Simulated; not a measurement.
# BaMn2Sb2 (I4/mmm): equation of state

The task here is to estimate one member of a computed series from the others.

Program: an electronic-structure code. Level of theory: DFT PBE, scalar-relativistic, plane waves, PAW. These are calculated values, not measurements.

These runs use a low cutoff (300 eV) and a coarse mesh on purpose, to show what cheap settings give: their numbers aren't properties of the material.

### Starting point

It takes space group I4/mmm (No. 139, tetragonal). The conventional cell has a = 4.397 Å, b = 4.397 Å, c = 14.080 Å, α = 90.00°, β = 90.00°, γ = 90.00°. Ba (site symmetry 4/mmm) has 8 Sb at 3.66 Å and 8 Mn at 4.15 Å as nearest neighbours. Around Mn (site symmetry -4m2) lie 4 Sb at 2.71 Å and 4 Mn at 3.11 Å. Around Sb (site symmetry 4mm) lie 4 Mn at 2.71 Å.

As a file:

```xyz
5
Lattice="-2.1983 2.1983 7.0401 2.1983 -2.1983 7.0401 2.1983 2.1983 -7.0401" Properties=species:S:1:pos:R:3 pbc="T T T"
Ba    0.0000    0.0000    0.0000
Mn    0.0000    2.1983    3.5201
Mn    2.1983    0.0000    3.5201
Sb    0.0000    0.0000    8.9676
Sb    0.0000    0.0000    5.1126
```

An earlier run at PBE left this cell at 27.217 Å³/atom and -0.01 GPa (6×6×6 mesh). The large moments point both ways and cancel.

Volume factors to run: 0.980, 1.020, 0.960, 1.040.

The first run:

input.yaml

```yaml
crystal:
  lattice:
    - [-2.1835236034, 2.1835236034, 6.9928558654]
    - [2.1835236034, -2.1835236034, 6.9928558654]
    - [2.1835236034, 2.1835236034, -6.9928558654]
  atoms:
    - { symbol: Ba, position: [0.0, 0.0, 0.0] }
    - { symbol: Mn, position: [0.75, 0.25, 0.5], spin: 4.09 }
    - { symbol: Mn, position: [0.25, 0.75, 0.5], spin: -4.09 }
    - { symbol: Sb, position: [0.6368959772, 0.6368959772, 0.0] }
    - { symbol: Sb, position: [0.3631040228, 0.3631040228, 0.0] }
basis:
  ecutwfc: 300
  ecutrho_ratio: 4
kpoints:
  mp_grid: { grid: [6, 6, 6] }
hamiltonian:
  xc: pbe
scf:
  occupations: { method: gaussian, width: 0.05 }
output:
  forces: true
  stress: true
  eigenvalues: true
  populations: true
magnetization:
  spin_polarized: true
relax:
  f_tol: 0.01
  max_steps: 40
  cell: { stress_tol: 0.1, fix: [volume] }
```

Command:

```console
$ dft run input.yaml --threads 1 --pin off --max-ram 2560MiB --backend cpu --events-out ev --progress --plain --runs-dir out
```

Among the steps run: Volume × 0.980; At 1.020 of the relaxed volume; Scaling the volume by 0.960; At 1.040 of the relaxed volume.

One table of the session follows, with a row left open; its other results are not shown here.

It belongs to the step «The fit». 

```
volume (Å³/atom)  energy (meV/atom)  pressure (GPa)  gap (eV)  moment of atom 2 (μB)
          26.128               6.04            1.78      0.09                   3.64
          26.672               1.43            0.84      0.14                   3.68
          27.217               0.00           -0.01      0.17                   3.72
          27.761                  ?               ?         ?                      ?
          28.305               5.24           -1.42      0.25                   3.79
```

Q: Estimate the row for volume (Å³/atom) = 27.761 from the others.

Worked estimate for «energy (meV/atom)». A straight line through the neighbours (27.217, 0.00) and (28.305, 5.24) gives 0.00 + (5.24 − 0.00) × (27.761 − 27.217) / (28.305 − 27.217) = 2.62; a parabola fitted to 3 rows on both sides gives 1.27.

As computed: energy (meV/atom): 1.50; pressure (GPa): -0.76; gap (eV): 0.21; moment of atom 2 (μB): 3.75. In «energy (meV/atom)» the line misses by +1.12 and the parabola by -0.23.

To keep in mind: Warnings in the runs' records: cutoff below recommended, stability check not made.

Cost: 5 of the runs behind this (inputs of 5 atoms) took 80 s to 2.9 min of wall time each (median 95 s), on one thread of AMD EPYC 7B13 (Zen 3). The hosts were shared with other jobs. The program was a development build.
